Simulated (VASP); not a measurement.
# Sn2Ge (P6/mmm) in VASP: a series of runs

One crystal, Sn2Ge, is run at these levels: PBE; tasks: relaxation of cell and atoms.

All numbers are computed with VASP 6.6.1; they aren't measurements. Logs are shortened: lines on timing, memory, paths and dates and some standing lists are left out, and cuts for length are marked.

## (1) Starting point

Symmetry: P6/mmm, No. 191, hexagonal system. Conventional cell: a = 4.985 Å, b = 4.985 Å, c = 3.579 Å, α = 90.00°, β = 90.00°, γ = 120.00°. Sn (site symmetry -6m2) is surrounded by 3 Sn at 2.88 Å. Ge (site symmetry 6/mmm) is surrounded by 12 Sn at 3.39 Å and 2 Ge at 3.58 Å.

The cell was built by a generator and needn't be a form met in nature.

## (2) Relaxation of cell and atoms, PBE

Contents of INCAR:

```
  ALGO = Fast
  EDIFF = 1E-4
  EDIFFG = -0.08
  ENCUT = 520
  GGA = PE
  IBRION = 2
  ISIF = 3
  ISMEAR = 0
  LASPH = True
  LCHARG = False
  LREAL = False
  LWAVE = False
  NELM = 60
  NSW = 24
  PREC = Normal
  SIGMA = 0.15
```

Contents of KPOINTS:

```
k-points
0
Gamma
  5 5 6
```

Contents of POSCAR:

```
Sn2Ge
1.0
    4.9854179400      0.0000000000      0.0000000000
   -2.4927089700      4.3174985900      0.0000000000
    0.0000000000      0.0000000000      3.5789288600
Sn Ge
2 1
Direct
    0.6666666700      0.3333333300      0.5000000000
    0.3333333300      0.6666666700      0.5000000000
    0.0000000000      0.0000000000      0.0000000000
```

Potentials or basis: VASP PAW PBE potentials, release 64 (Sn_d, Ge_d).

On the command line:

```sh
> cat potpaw_PBE.64/Sn_d/POTCAR potpaw_PBE.64/Ge_d/POTCAR > POTCAR
> mpirun -np 1 vasp_std > vasp.out
```

OUTCAR:

```text
EDIFF = 1E-4
   EDIFFG = -0.08
   ENCUT = 520
   GGA = PE
   IBRION = 2
   ISIF = 3
   ISMEAR = 0
   LASPH = True
   LREAL = False
   NELM = 60
   NSW = 24
   PREC = Normal

 ion  position               nearest neighbor table
   1  0.667  0.333  0.500-   2 2.88   2 2.88   2 2.88
   2  0.333  0.667  0.500-   1 2.88   1 2.88   1 2.88
   3  0.000  0.000  0.000-

  LATTYP: Found a hexagonal cell.
 ALAT       =     4.9854179400
 C/A-ratio  =     0.7178794041

  Lattice vectors:

 A1 = (   4.9854179400,   0.0000000000,   0.0000000000)
 A2 = (  -2.4927089700,   4.3174985900,   0.0000000000)
 A3 = (   0.0000000000,   0.0000000000,   3.5789288600)

Analysis of symmetry for initial positions (statically):
=====================================================================
 Subroutine PRICEL returns:
 Original cell was already a primitive cell.

 Routine SETGRP: Setting up the symmetry group for a
 hexagonal supercell.

 Subroutine GETGRP returns: Found 24 space group operations
 (whereof 24 operations were pure point group operations)
 out of a pool of 24 trial point group operations.

The static configuration has the point symmetry D_6h.

Analysis of symmetry for dynamics (positions and initial velocities):
=====================================================================
 Subroutine PRICEL returns:
 Original cell was already a primitive cell.

 Routine SETGRP: Setting up the symmetry group for a
 hexagonal supercell.

 Subroutine GETGRP returns: Found 24 space group operations
 (whereof 24 operations were pure point group operations)
 out of a pool of 24 trial point group operations.

The dynamic configuration has the point symmetry D_6h.

 Subroutine INISYM returns: Found 24 space group operations
 (whereof 24 operations are pure point group operations),
 and found     1 'primitive' translations

----------------------------------------------------------------------------------------

                                     Primitive cell

  volume of cell :      77.0348

  direct lattice vectors                    reciprocal lattice vectors
     4.985417940  0.000000000  0.000000000     0.200584988  0.115807797  0.000000000
    -2.492708970  4.317498590  0.000000000     0.000000000  0.231615594  0.000000000
     0.000000000  0.000000000  3.578928860     0.000000000  0.000000000  0.279413210

  length of vectors
     4.985417940  4.985417945  3.578928860     0.231615594  0.231615594  0.279413210

  position of ions in fractional coordinates (direct lattice)
     0.666666670  0.333333330  0.500000000
     0.333333330  0.666666670  0.500000000
[... 93 lines left out ...]
     AMIX     =   0.40;   BMIX     =  1.00
     AMIX_MAG =   1.60;   BMIX_MAG =  1.00
  volume/ion in A,a.u.               =      25.68       173.29
  Fermi-wavevector in a.u.,A,eV,Ry     =   1.337403  2.527325 24.336019  1.788647
  Thomas-Fermi vector in A             =   2.465954
   LORBIT       =      0    0 simple, 1 ext, 2 COOP (PROOUT), +10 PAW based schemes
   GGA     = PE    functional components
   LHFCALC =     F    Hartree Fock is set to
   AEXX    =    0.0000 exact exchange contribution
   IVDW    =     0    specifies the selected vdW correction
   LEPSILON=     F    determine dielectric tensor
   LRPA    =     F    only Hartree local field effects (RPA)
 conjugate gradient relaxation of ions
 non-spin polarized calculation
 RMM-DIIS sequential band-by-band and
 Gauss-broadening in eV      SIGMA  =   0.15
  energy-cutoff  :      520.00
  volume of cell :       77.03
 maximum number of plane-waves:      2113
   NGX = 19   NGY = 19   NGZ = 13

--------------------------------------- Ionic step        1  -------------------------------------------

 number of electron      41.9999997 magnetization

 Free energy of the ion-electron system (eV)
  ---------------------------------------------------
  ext. energy  EPLUGINS =         0.00000000
  ---------------------------------------------------
  free energy    TOTEN  =       -11.08601410 eV

  energy without entropy =      -11.05723991  energy(sigma->0) =      -11.07162700

------------------------ aborting loop because EDIFF is reached ----------------------------------------

  FORCE on cell =-STRESS in cart. coord.  units (eV):
  Direction    XX          YY          ZZ          XY          YZ          ZX
  --------------------------------------------------------------------------------------
  -------------------------------------------------------------------------------------
  Total        1.8901997      1.8901997     -1.7706373      0.0000000      0.0000000     -0.0000000
  in kB       39.3125687     39.3125688    -36.8258972      0.0000000      0.0000000     -0.0000000
  external PRESSURE =      13.9330801 kB  Pullay stress =       0.0000000 kB
[... 92 lines left out ...]
  FREE ENERGIE OF THE ION-ELECTRON SYSTEM (eV)
  ---------------------------------------------------
  free  energy   TOTEN  =       -11.2364319952 eV

  energy  without entropy=      -11.2004677116  energy(sigma->0) =      -11.21844985

 E-fermi :   6.1815     XC(G=0):  -9.9503

 val. band max:        6.1010187824   @ k =   0.4000   0.2000   0.0000
 cond. band min:       6.2303544187   @ k =   0.2000   0.0000   0.0000
 fundamental gap:      0.1293356363
 Fermi energy:         6.1815057558

 k-point     1 :       0.0000    0.0000    0.0000
  band No.  band energies     occupation
      1     -18.7509      2.00000
      2     -18.7374      2.00000
      3     -18.7374      2.00000
      4     -18.7255      2.00000
      5     -18.7255      2.00000
      6     -15.3666      2.00000
[... 549 lines left out ...]
     24       8.8564      0.00000
     25       8.9161      0.00000

[... ionic steps 4 to 10 ...]

--------------------------------------- Ionic step       11  -------------------------------------------

 number of electron      42.0000031 magnetization

------------------------ aborting loop because EDIFF is reached ----------------------------------------
[... 69 lines left out ...]
--------------------------------------- Ionic step       13  -------------------------------------------

 number of electron      41.9999934 magnetization

 Free energy of the ion-electron system (eV)
  ---------------------------------------------------
  ext. energy  EPLUGINS =         0.00000000
  ---------------------------------------------------
  free energy    TOTEN  =       -11.51406896 eV

  energy without entropy =      -11.49111138  energy(sigma->0) =      -11.50259017

 E-fermi :   7.1121     XC(G=0): -10.3691

 val. band max:        6.9989285912   @ k =   0.4000   0.2000   0.1667
 cond. band min:       7.1404842841   @ k =   0.2000   0.0000   0.1667
 fundamental gap:      0.1415556929
 Fermi energy:         7.1120924180

 k-point     1 :       0.0000    0.0000    0.0000
  band No.  band energies     occupation
      1     -17.7682      2.00000
      2     -17.7355      2.00000
      3     -17.7355      2.00000
      4     -17.7046      2.00000
      5     -17.7045      2.00000
      6     -14.5675      2.00000
[... 579 lines left out ...]
  FREE ENERGIE OF THE ION-ELECTRON SYSTEM (eV)
  ---------------------------------------------------
  free  energy   TOTEN  =       -11.5140689568 eV

  energy  without entropy=      -11.4911113763  energy(sigma->0) =      -11.50259017

 reached required accuracy - stopping structural energy minimisation
```

CONTCAR:

```text
Sn2Ge
   1.00000000000000
     5.4704921795146326   -0.0000000000000000   -0.0000000000000000
    -2.7352460897573163    4.7375852056526977    0.0000000000000001
    -0.0000000000000000    0.0000000000000000    2.9687605023648627
  Sn              Ge
     2     1
Direct
     0.6666666699999979    0.3333333300000021    0.5000000000000000
     0.3333333300000021    0.6666666699999979    0.5000000000000000
     1.0000000000000000    1.0000000000000000    0.0000000000000000

  0.00000000E+00  0.00000000E+00  0.00000000E+00
  0.00000000E+00  0.00000000E+00  0.00000000E+00
  0.00000000E+00  0.00000000E+00  0.00000000E+00
```

It took 2.2 min on 1 thread of AMD EPYC 9R14 (Zen 4), shared host; peak memory 0.14 GiB.

What came out:

```yaml
Free_energy: -11.5141 eV
Relaxed_volume: 25.65 Å³/atom
Relaxed_cell: a = 5.470 Å, b = 5.470 Å, c = 2.969 Å, α = 90.00°, β = 90.00°, γ = 120.00°
Space_group_after_relaxing_to_0.05_Å: P6/mmm (No. 191)
Energy_gained_by_relaxing: 142.7 meV/atom
Ionic_steps: 13
Pressure_after_relaxing: -0.2 GPa
Band_gap_on_the_k_mesh: none (metal or under the smearing width)
```

Step by step:
```csv
step,energy change (eV),largest force (eV/Å),pressure (GPa),volume (Å³)
1,0.0000,0.0000,1.39,77.03
2,-0.1228,0.0000,-1.62,79.46
3,-0.1504,0.0000,-1.91,80.40
4,-0.1991,0.0000,-2.76,82.20
5,-0.2696,0.0000,-4.48,85.52
6,-0.2583,0.0000,-4.06,84.33
7,-0.3411,0.0000,-3.54,82.90
8,-0.3688,0.0000,-2.94,82.02
9,-0.3831,0.0000,-2.11,80.19
10,-0.3833,0.0000,-3.10,81.13
11,-0.3858,0.0000,-3.11,80.66
12,-0.4186,0.0000,-1.11,78.32
13,-0.4281,0.0000,-0.22,76.94
```

Final structure:
```
CELL_PARAMETERS angstrom
5.47049 0.00000 0.00000
-2.73525 4.73759 0.00000
0.00000 0.00000 2.96876
ATOMIC_POSITIONS crystal
Sn 0.66667 0.33333 0.50000
Sn 0.33333 0.66667 0.50000
Ge 0.00000 0.00000 0.00000
```

Levels at points of the mesh, in eV from the Fermi level:
| k point | band 17 | band 18 | band 19 | band 20 | band 21 | band 22 | band 23 | band 24 | band 25 |
| --- | --- | --- | --- | --- | --- | --- | --- | --- | --- |
| (0.00, 0.00, 0.00) | -7.04 | -5.95 | -2.77 | -2.77 | -2.65 | -2.65 | 5.20 | 6.63 | 8.95 |
| (0.00, 0.00, 0.50) | -7.04 | -2.60 | -1.82 | -1.44 | -0.99 | 0.21 | 0.21 | 0.80 | 0.80 |

Caveat: the relaxation stopped at a loose force limit of 0.08 eV/Å, so its end isn't a converged minimum.

(Part 1 of 2 ends here.)
